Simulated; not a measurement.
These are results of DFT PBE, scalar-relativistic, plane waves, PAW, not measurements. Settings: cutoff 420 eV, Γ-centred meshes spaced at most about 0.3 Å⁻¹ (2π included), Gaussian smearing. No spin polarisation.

All energies are static (0 K, no zero-point motion).

Two relaxed structures of ScAlN₂:

A.

```
CELL_PARAMETERS angstrom
1.52766 0.88199 4.93611
-1.52766 0.88199 4.93611
0.00000 -1.76399 4.93611
ATOMIC_POSITIONS crystal
Sc 0.00000 0.00000 0.00000
Al 0.50000 0.50000 0.50000
N 0.24356 0.24356 0.24356
N 0.75644 0.75644 0.75644
```

B.

```
CELL_PARAMETERS angstrom
3.33975 0.00000 0.00000
-1.66988 2.89231 0.00000
0.00000 0.00000 5.19674
ATOMIC_POSITIONS crystal
Sc 0.00000 0.00000 0.48856
Al 0.66667 0.33333 0.00126
N 0.66667 0.33333 0.36540
N 0.00000 0.00000 0.90478
```

Problem. Which is lower in energy, and by how much?

Solution. A is lower, by 51 meV/atom. A has Sc and Al ordered on rock salt sites, space group R-3m (No. 166), 10.0 Å³/atom and a gap of 0.80 eV on its mesh; B has Sc and Al ordered on wurtzite sites, space group P3m1 (No. 156), 12.5 Å³/atom and a gap of 3.16 eV. Counting N atoms around Al and Sc (those within 1.25 times the shortest such distance or 1.15 times the sum of covalent radii, 1.27 where that leaves under three), A has Sc 6, Al 6 and B has Sc 4, Al 4. The denser one is the lower, and pressure would at first widen the difference. In A, around Sc lie 6 N at 2.21 Å, 6 Al at 3.03 Å and 6 Sc at 3.06 Å; Al is surrounded by 6 N at 2.10 Å and 6 Sc at 3.03 Å; N has 3 Al at 2.10 Å and 3 Sc at 2.21 Å. In B, Sc is surrounded by 3 N at 2.03 Å, 1 N at 2.16 Å, 1 N at 3.03 Å and 6 Al at 3.18–3.29 Å; around Al lie 4 N at 1.89–1.99 Å, 6 Sc at 3.18–3.29 Å and 1 N at 3.30 Å; N on its first site has 1 Al at 1.89 Å and 3 Sc at 2.03 Å; 1 more site not described. Both come from invented guesses.

Kohn–Sham gaps at this level usually fall short of measured ones. Cells relaxed within their symmetry can be saddle points.
